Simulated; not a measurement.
These are results of DFT PBE, scalar-relativistic, plane waves, PAW, not measurements. All cells share a 420 eV cutoff and Γ-centred k meshes spaced at most about 0.3 Å⁻¹ (about 0.25 or finer for metals, 2π included). Spin is collinear in cells that carry moments; the others ran without spin or lost their moments.

Temperature and zero-point effects are left out.

Two relaxed structures of HfNbSe4:

A. (no moments)

Space group P6mm (No. 183). a = 4.753 Å, b = 4.753 Å, c = 8.022 Å, α = 90.00°, β = 90.00°, γ = 120.00°
| atom | site | symmetry | x | y | z |
| --- | --- | --- | --- | --- | --- |
| Hf | 1a | 6mm | 0.0000 | 0.0000 | 0.0599 |
| Nb | 1a | 6mm | 0.0000 | 0.0000 | 0.6912 |
| Se | 2b | 3m. | 0.3333 | 0.6667 | 0.6974 |
| Se | 2b | 3m. | 0.3333 | 0.6667 | 0.1469 |

B. (parallel moments up to 1.5 μB)

Space group Cmmm (No. 65). a = 5.308 Å, b = 8.645 Å, c = 5.913 Å, α = 90.00°, β = 90.00°, γ = 90.00°
```tsv
atom	site	symmetry	x	y	z
Hf	2d	mmm	0.0000	0.0000	0.5000
Nb	2b	mmm	0.5000	0.0000	0.0000
Se	4i	m2m	0.5000	0.3357	0.0000
Se	4f	..2/m	0.2500	0.2500	0.5000
```

Question: Which is lower in energy, and by how much?

Answer: A is lower, by 184 meV/atom. A has space group P6mm (No. 183), 26.2 Å³/atom and no gap on its mesh; B has space group Cmmm (No. 65), 22.6 Å³/atom and no gap. Counting Se atoms around Hf and Nb (those within 1.25 times the shortest such distance or 1.15 times the sum of covalent radii; a plus sign parts nearer from farther groups), A has Hf 6, Nb 6 and B has Hf 4+4, Nb 6. Their magnetic states differ too. Both come from invented guesses. The lowest form computed isn't among them: it has Hf and Nb ordered on fluorite sites, space group P4/mmm (No. 123), 22.7 Å³/atom and lies 0.55 eV/atom below the best shown.

No dispersion correction is applied, so the spacing and binding between layers, chains or molecules are poorly described (P6mm), and this can change margins and order among such cells. Spin–orbit coupling, which can matter for Hf, is left out. In P6mm an odd number of electrons in the primitive cell allows no gap without spin; a larger cell or a magnetic state could open one. A magnetic state wasn't ruled out in cells without spin, among them P6mm. Another magnetic order may lie lower. Cells relaxed within their symmetry can be saddle points. Some structure types and database cells were kept out of the candidates from the start, so a known form may be missing.
